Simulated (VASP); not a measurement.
**Ti2C: relaxation of cell and atoms with PBE**

Crystal: Ti2C.

```xyz
3
Lattice="1.5410 0.8897 4.8330 -1.5410 0.8897 4.8330 0.0000 -1.7794 4.8330" Properties=species:S:1:pos:R:3 pbc="T T T"
Ti    0.0000    0.0000   10.8070
Ti    0.0000    0.0000    3.6920
C     0.0000    0.0000    0.0000
```

The cell was built by a generator and needn't be a form met in nature.

```yaml
Program: VASP 6.6.1
Task: relaxation of cell and atoms
Functional: PBE
Potentials_or_basis: VASP PAW PBE potentials, release 64 (Ti_sv, C)
Cutoff: 520 eV
k_mesh: 12 × 12 × 12
Occupations: gaussian, width 0.1 eV
Spin: no spin polarisation
Further_INCAR_settings: ALGO = Normal; EDIFF = 1e-06; IBRION = 2; EDIFFG = -0.01; NSW = 90; ISIF = 3
```

| Property | Result |
| --- | --- |
| Relaxed volume | 13.26 Å³/atom |
| Relaxed cell | a = 5.146 Å, b = 5.146 Å, c = 5.146 Å, α = 34.89°, β = 34.89°, γ = 34.89° |
| Space group after relaxing (to 0.05 Å) | R-3m (No. 166) |
| Energy gained by relaxing | 0.0 meV/atom |
| Ionic steps | 3 |
| Pressure after relaxing | -0.1 GPa |
| Band gap on the k mesh | none (metal or under the smearing width) |

Final structure:
```
CELL_PARAMETERS angstrom
1.54247 0.89055 4.82780
-1.54247 0.89055 4.82780
0.00000 -1.78109 4.82780
ATOMIC_POSITIONS crystal
Ti 0.74538 0.74538 0.74538
Ti 0.25462 0.25462 0.25462
C 0.00000 0.00000 0.00000
```

Levels at points of the mesh, in eV from the Fermi level:
| k point | band 11 | band 12 | band 13 | band 14 | band 15 | band 16 | band 17 | band 18 |
| --- | --- | --- | --- | --- | --- | --- | --- | --- |
| (0.00, 0.00, 0.00) | -2.55 | -2.55 | -2.07 | 0.48 | 0.48 | 0.98 | 1.89 | 1.89 |
| (0.50, 0.00, 0.00) | -3.00 | -2.45 | -1.26 | -0.97 | 0.11 | 1.80 | 2.65 | 2.81 |
| (0.50, 0.50, 0.00) | -2.87 | -2.61 | -1.64 | -0.89 | 0.85 | 2.44 | 2.81 | 2.99 |
| (0.50, 0.50, 0.50) | -2.40 | -2.40 | -0.91 | 0.14 | 0.84 | 0.84 | 1.73 | 1.73 |

It took 90 s on 4 MPI ranks on AMD EPYC 9R45 96-Core Processor (Zen 5), with other jobs on the host, peak memory 0.3 GiB a rank.
